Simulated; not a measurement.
Structure: an ordered 8-atom cell of InGa3N4 on the wurtzite lattice (Pm), at its r2SCAN minimum. Space group Pm (No. 6), monoclinic; a = 5.322 Å, b = 3.263 Å, c = 5.693 Å, β = 90.1° in the conventional setting, 12.36 Å³ an atom. Ga is surrounded by 4 N at 1.96–1.99 Å; Ga is surrounded by 4 N at 1.92–1.99 Å; Ga is surrounded by 4 N at 1.90–1.98 Å; In is surrounded by 4 N at 2.10–2.15 Å; N is surrounded by 3 Ga at 1.96 Å and 1 In at 2.13 Å; N is surrounded by 2 Ga at 1.90–1.92 Å and 2 In at 2.10 Å; N is surrounded by 4 Ga at 1.98–1.99 Å; N is surrounded by 3 Ga at 1.98 Å and 1 In at 2.15 Å.

```cif
data_structure
_symmetry_space_group_name_H-M 'Pm'
_symmetry_Int_Tables_number 6
_cell_length_a 5.3220
_cell_length_b 3.2632
_cell_length_c 5.6927
_cell_angle_alpha 90.000
_cell_angle_beta 90.118
_cell_angle_gamma 90.000
_cell_volume 98.86
loop_
_atom_site_label
_atom_site_type_symbol
_atom_site_symmetry_multiplicity
_atom_site_Wyckoff_symbol
_atom_site_fract_x
_atom_site_fract_y
_atom_site_fract_z
_atom_site_occupancy
Ga1 Ga 1 a 0.00087 0.00000 0.32739 1
Ga2 Ga 1 b 0.99848 0.50000 0.83983 1
Ga3 Ga 1 b 0.50352 0.50000 0.16628 1
In1 In 1 a 0.50013 0.00000 0.66454 1
N1 N 1 a 0.63271 0.00000 0.31251 1
N2 N 1 b 0.63794 0.50000 0.85671 1
N3 N 1 b 0.13104 0.50000 0.16785 1
N4 N 1 a 0.09532 0.00000 0.66489 1
```

4 runs of the program on this cell differ in the functional (and in the settings that go with it). Levels are in eV from each run's valence top; v1 is the last filled band, c1 the first empty one.

Run A, mean stress -0.5 GPa (compression positive):
```tsv
point	v4	v3	v2	v1	c1	c2
Γ	-0.99	-0.22	-0.12	0.00	2.17	4.88
Z	-2.25	-2.20	-2.13	-1.98	6.23	6.73
D	-2.31	-2.28	-1.21	-0.99	5.67	5.89
B	-0.90	-0.85	-0.84	-0.31	4.54	4.91
A	-1.63	-1.61	-1.60	-0.78	5.13	5.88
E	-2.18	-1.99	-1.64	-1.55	4.91	4.95
```

Run B, mean stress -0.7 GPa (compression positive):
```tsv
point	v4	v3	v2	v1	c1	c2
Γ	-1.00	-0.21	-0.10	0.00	2.86	5.61
Z	-2.27	-2.22	-2.14	-2.00	6.97	7.47
D	-2.33	-2.31	-1.22	-1.00	6.40	6.62
B	-0.90	-0.86	-0.85	-0.32	5.28	5.64
A	-1.64	-1.62	-1.61	-0.79	5.88	6.63
E	-2.20	-2.00	-1.65	-1.55	5.63	5.68
```

Run C, mean stress 0.0 GPa (compression positive):
```tsv
point	v4	v3	v2	v1	c1	c2
Γ	-0.95	-0.25	-0.14	0.00	1.36	4.02
Z	-2.15	-2.10	-2.04	-1.90	5.46	5.90
D	-2.22	-2.19	-1.18	-0.96	4.89	5.04
B	-0.89	-0.84	-0.82	-0.29	3.68	4.04
A	-1.58	-1.55	-1.53	-0.72	4.26	5.01
E	-2.11	-1.92	-1.56	-1.50	4.16	4.17
```

Run D, mean stress +5.5 GPa (compression positive):
```tsv
point	v4	v3	v2	v1	c1	c2
Γ	-0.92	-0.24	-0.14	0.00	1.00	3.53
Z	-2.10	-2.05	-2.00	-1.86	5.02	5.43
D	-2.19	-2.16	-1.14	-0.94	4.43	4.55
B	-0.87	-0.83	-0.79	-0.28	3.28	3.60
A	-1.53	-1.51	-1.50	-0.70	3.84	4.54
E	-2.05	-1.88	-1.53	-1.46	3.72	3.74
```

Problem. Match the runs to PBE, r2SCAN, HSE06, PBE0.

Solution. A is HSE06, B is PBE0, C is r2SCAN, D is PBE. In order of the gap: PBE 1.00, r2SCAN 1.36, HSE06 2.17, PBE0 2.86 eV. The stress vanishes for r2SCAN, which relaxed the cell.

Spin-unpolarised throughout. Whether this structure exists isn't addressed.

Spin-orbit coupling is left out, which matters wherever the heavy atoms make up the band edges.

The stress of a hybrid is loosely converged in these runs.

The meshes of the hybrids are coarse, so their gaps aren't converged to the digits shown.

Wall time of the runs with 8 atoms in the input: PBE band structure, 14 s; r2SCAN single point, 21 s; r2SCAN relaxation, 60 s; PBE relaxation, 63 s; PBE0 single point, 2.1 min; HSE06 single point, 2.2 min. They ran on 4 threads of Arm Neoverse V2. Launch command: `dft run input.yaml --threads 4 --pin off --max-ram 6451MiB --backend cpu --events-out ev --progress --plain --runs-dir out`. Each time covers all that its run computed. The hosts were shared, so the times are rough. The program was a development build.
